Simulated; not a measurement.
## Zn$_{3}$CdSe$_{4}$ (I-42m) at 2 levels of theory

One geometry, relaxed with PBE; plane waves with PAW potentials, scalar-relativistic. No spin polarisation. Gaps are the least over mesh and band path; pressure is positive in compression.

```
CELL_PARAMETERS angstrom
-2.92542 2.92542 5.83336
2.92542 -2.92542 5.83336
2.92542 2.92542 -5.83336
ATOMIC_POSITIONS crystal
Zn 0.25000 0.75000 0.50000
Zn 0.75000 0.25000 0.50000
Zn 0.50000 0.50000 0.00000
Cd 0.00000 0.00000 0.00000
Se 0.39394 0.86738 0.00000
Se 0.86738 0.39394 0.00000
Se 0.13262 0.13262 0.52656
Se 0.60606 0.60606 0.47344
```

```csv
level,cutoff (eV),k mesh,gap (eV),pressure (GPa)
PBE,420,8×8×8,0.93,0.0
```

**Question.** What comes out on the same cell with r2SCAN?

**Answer.**
```tsv
level	cutoff (eV)	k mesh	gap (eV)	pressure (GPa)
r2SCAN	500	8×8×8	1.46	-1.9
```

The structure comes from a proposed guess; another structure or a mixture of phases may lie lower.

Run times: 4 of the runs behind this (inputs of 8 atoms) took 23 s to 7.4 min of wall time each, on one thread of Intel Xeon 6975P-C (Granite Rapids). The hosts were shared with other jobs. The program was a development build.
